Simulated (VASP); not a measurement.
A run of VASP 6.6.1 is set up as follows.

The input INCAR:

```
  PREC = Accurate
  ENCUT = 520
  EDIFF = 1E-7
  ISMEAR = 0
  SIGMA = 0.01
  LREAL = F
  LASPH = T
  NELM = 100
  ALGO = Fast
  ISIF = 2
  LWAVE = F
  LCHARG = F
  GGA = CA
  IBRION = 2
  NSW = 80
  EDIFFG = -0.002
```

File KPOINTS:

```
Automatic mesh
0
Gamma
  1 1 1
```

The input POSCAR:

```
H
1.0
   10.0000000000      0.0000000000      0.0000000000
    0.0000000000     10.3000000000      0.0000000000
    0.0000000000      0.0000000000     10.6000000000
H
2
Direct
    0.5000000000      0.4854368932      0.4367924528
    0.5000000000      0.4854368932      0.5066037736
```

Potentials or basis: VASP PAW LDA potentials, release 64 (H).

Command:

```bash
$ cat potpaw_LDA.64/H/POTCAR > POTCAR
$ mpirun -np 1 vasp_gam > vasp.out
```

(1) What does it give for the energy gained by relaxing?

(2) Predict the gap between the frontier levels.

Answers

(1) 5.6 meV/atom.

(2) 10.01 eV.

The LDA relaxation behind this (2 atoms in its input) needed 1.7 min on one MPI rank of Intel Xeon Platinum 8488C (Sapphire Rapids). The host was shared with other jobs.
